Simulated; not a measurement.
CaFCl as a Janus 2H monolayer, relaxed with r2SCAN. The sheet's in-plane cell has a = 3.631 Å, b = 3.631 Å (γ = 120.0°), and its outermost atoms lie 2.80 Å apart along the normal. Around Ca lie 3 F at 2.35 Å and 3 Cl at 2.72 Å; around F lie 3 Ca at 2.35 Å and 1 Cl at 2.80 Å; around Cl lie 3 Ca at 2.72 Å and 1 F at 2.80 Å.

```
CELL_PARAMETERS angstrom
3.63132 0.00000 0.00000
-1.81566 3.14482 0.00000
0.00000 0.00000 29.96617
ATOMIC_POSITIONS crystal
Ca 0.33333 0.66667 0.30777
F 0.66667 0.33333 0.34339
Cl 0.66667 0.33333 0.24986
```
Periodic in the plane only; c spans the vacuum.

4 runs of a plane-wave code on this cell differ in the functional (and in the settings that go with it). Levels are in eV from each run's valence top; v1 is the last filled band, c1 the first empty one.

Run A, mean stress +0.3 N/m (compression positive):

| point | v5 | v3 | v1 | c1 | c2 | c3 |
| --- | --- | --- | --- | --- | --- | --- |
| Γ | -3.90 | -0.96 | 0.00 | 5.83 | 7.26 | 7.80 |
| M | -3.85 | -2.11 | -0.47 | 6.18 | 8.35 | 8.83 |
| K | -4.01 | -1.68 | -0.59 | 6.46 | 8.52 | 9.08 |

Run B, mean stress +2.3 N/m (compression positive):

| point | v5 | v3 | v1 | c1 | c2 | c3 |
| --- | --- | --- | --- | --- | --- | --- |
| Γ | -6.44 | -1.40 | 0.00 | 10.73 | 11.42 | 12.41 |
| M | -6.47 | -2.64 | -0.59 | 13.54 | 14.49 | 14.55 |
| K | -6.57 | -2.06 | -0.90 | 13.86 | 15.65 | 15.79 |

Run C, mean stress +0.7 N/m (compression positive):

| point | v5 | v3 | v1 | c1 | c2 | c3 |
| --- | --- | --- | --- | --- | --- | --- |
| Γ | -3.16 | -0.80 | 0.00 | 4.63 | 5.91 | 6.66 |
| M | -3.11 | -1.92 | -0.42 | 4.75 | 6.70 | 7.10 |
| K | -3.26 | -1.55 | -0.47 | 4.99 | 6.75 | 7.32 |

Run D, mean stress 0.0 N/m (compression positive):

| point | v5 | v3 | v1 | c1 | c2 | c3 |
| --- | --- | --- | --- | --- | --- | --- |
| Γ | -3.37 | -0.83 | 0.00 | 5.19 | 6.48 | 7.15 |
| M | -3.32 | -1.96 | -0.43 | 5.18 | 7.30 | 7.75 |
| K | -3.46 | -1.58 | -0.50 | 5.41 | 7.37 | 7.95 |

Question: Match the runs to PBE, r2SCAN, HSE06, Hartree-Fock.

Answer: A is HSE06, B is Hartree-Fock, C is PBE, D is r2SCAN. In order of the gap: PBE 4.63, r2SCAN 5.18, HSE06 5.83, Hartree-Fock 10.73 eV. The stress vanishes for r2SCAN, which relaxed the cell.

All values are calculated for a non-magnetic cell, which may be hypothetical.

The program warns that its thresholds are loose for a hybrid's stress.

The meshes of the hybrids are coarse, so their gaps aren't converged to the digits shown.

Timing: 6 timed runs behind this (inputs of 3 atoms) took 3.3 to 70 s of wall time each (median 18 s), on 4 threads of AMD EPYC 9R45 (Zen 5). Among them: PBE band structure, 3.3 s; r2SCAN single point, 5.1 s; r2SCAN relaxation, 16 s; PBE relaxation, 20 s; HSE06 single point, 59 s. Launch command: `dft run input.yaml --threads 4 --pin off --max-ram 5529MiB --backend cpu --events-out ev --progress --plain --runs-dir out`. The times give a sense of scale, and aren't a controlled comparison. The hosts were shared with other jobs. The program was a development build.
